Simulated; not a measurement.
## ¹¹⁹Sn Mössbauer parameters in SnS at a changed volume

Cell: an entry of the Crystallography Open Database (COD), relaxed with PBE at fixed cell and then changed (volume scaled by 0.96, ions relaxed).

```
CELL_PARAMETERS angstrom
0.00000 2.86081 2.86081
2.86081 0.00000 2.86081
2.86081 2.86081 0.00000
ATOMIC_POSITIONS crystal
Sn 0.50000 0.50000 0.50000
S 0.00000 0.00000 0.00000
```

Atom numbers follow the list; atoms alike are taken as one site, whose name carries the number of the first.

The numbers come from a DFT calculation (PBE, plane waves and PAW, scalar-relativistic, 420 eV cutoff, Γ-centred 13×13×13 k-points, Fermi–Dirac smearing 0.02 eV).

Isomer shifts (against SnO₂) follow from the electron density at the nucleus, δ = α(ρ − ρ₀), with α = 0.099 mm s⁻¹ a₀³ and ρ₀ = 183191.44 a₀⁻³ from a line fitted to 8 measured compounds at this level of theory (rms miss 0.12 mm/s). ΔE_Q = ½eQV_zz(1 + η²/3)^½ with Q = -0.132 b for the 23.9 keV state.

Question: Where do the absorption lines lie?

Answer: Sn (1 atom a cell): δ = 3.73, |ΔE_Q| = 0.00 mm/s, a single line at 3.73 mm/s.

Shifts outside the range of the fitted compounds (-0.5 to 3.2 mm/s for Sn) are extrapolations.

The relaxation (1 step) took 4.5 s of wall time (4.5 s of CPU time) and 0.47 GiB at its peak, on 1 thread of Intel Xeon Platinum 8488C (Sapphire Rapids) (x86_64; 16 cores open to the job, memory cap 3.0 GiB, no GPU), a shared host with a load of 0.3 a core.
